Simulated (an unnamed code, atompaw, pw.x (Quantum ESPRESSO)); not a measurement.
gallium (Ga): does the PAW (atompaw) potential hold in the solid?

```
Element                 : Ga (Z = 31)
Generator               : atompaw 4.2.0.5
Type                    : PAW
Functional              : PBEsol
Relativity              : scalar-relativistic
Frozen core             : [Ne]
Valence charge          : 21
Reference configuration : 3s2 3p6 3d10 4s2 4p1
Partial waves           : 3s (bound): rc 0.80 bohr; 4s (bound): rc 1.40 bohr; 3p (bound): rc 1.20 bohr; 4p (bound): rc 1.40 bohr; 3d (bound): rc 1.40 bohr; 3d channel at 1.55 Ry: rc 1.40 bohr
Local potential         : troulliermartins scheme with l = 3 at 0.5 Ry, radius 1.20 bohr
Core correction         : smooth core density matched at 0.95 bohr
Augmentation charge     : sinc compensation charge, radius 1.35 bohr; PAW radius 1.40 bohr; waves and projectors: modrrkj vanderbiltortho
```

Crystal test: bcc Ga in pw.x 7.5, no spin, 14³ k-points, Fermi–Dirac smearing 0.01 Ry, cutoffs 170/900 Ry. The reference is all-electron LAPW (unnamed code) with the same functional, mesh and smearing; V0 and B0 come from Birch–Murnaghan fits to the pressures at five volumes. Errors are pseudo minus all-electron; Δ is the rms difference of the E(V) curves that follow from these fits, minima aligned, over ±6 % about the mean V0. Mesh and smearing are coarse, so the numbers serve the comparison and aren't converged zero-temperature values; the lattice is a test structure that the element need not adopt.

| V (Å³/atom) | P all-electron (GPa) | P pseudo (GPa) |
| --- | --- | --- |
| 17.214 | 2.71 | 1.93 |
| 17.667 | 0.93 | 0.13 |
| 18.120 | -0.58 | -1.41 |
| 18.573 | -1.88 | -2.73 |
| 19.026 | -2.99 | -3.86 |

All-electron: a0 = 3.298 Å (V0 = 17.94 Å³/atom), B0 = 59.1 GPa.

Pseudopotential: mean pressure error (GPa): -0.82; a0 (Å): 3.284; a0 error (%): -0.44; B0 error (%): +8.7; Δ (meV/atom): 3.1.

**Question.** At the middle volume, how do free energy and pressure move when the wave cutoff is lowered (ecutrho held at 900 Ry)?

**Answer.**

| cutoff (Ry) | shift of F (meV/atom) | shift of P (GPa) |
| --- | --- | --- |
| 76 | +160.3 | -5.93 |
| 102 | +28.7 | -0.31 |
| 136 | +7.8 | -0.26 |

The run at the middle volume (104 k-points, 9 iterations) took about 2.6 min on one core of a shared host (Intel(R) Xeon(R) Platinum 8259CL CPU @ 2.50GHz, 96 threads, 755 GiB, load 42).
